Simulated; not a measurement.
## Structure optimisation: cerium, diamond

Method: DFT, LDA (PW92), plane waves (420 eV) with PAW, scalar-relativistic. (PAW data from PBE, frozen cores regenerated.)

k-point mesh 8×8×8, Fermi-Dirac smearing 0.05 eV, starting moments 1.00, -1.00 μB. Cell and atoms relax.

Starting structure:

```
Ce
1.0
     0.00000    3.59343    3.59343
     3.59343    0.00000    3.59343
     3.59343    3.59343    0.00000
Ce
2
Cartesian
  0.8984 0.8984 0.8984
  6.2885 6.2885 6.2885
```

What cell does the relaxation end in?

Fd-3m (spin ignored) with a = 6.098 Å; 28.34 Å³ per atom against 46.40 at the start (-38.9 %).

How much energy does the relaxation gain?

1030.8 meV per atom.

Which magnetic state does it end in?

ferromagnetic, net 0.47 μB per atom; moments -0.38 ×2 μB.

The f occupation was not exhaustively searched.

The run behind this (2 atoms in its input) needed 78 s of wall time on 4 threads of Intel Xeon at 2.5 GHz (Skylake/Cascade Lake), with a peak memory of 0.58 GiB. The host was shared, and the program was a development build.
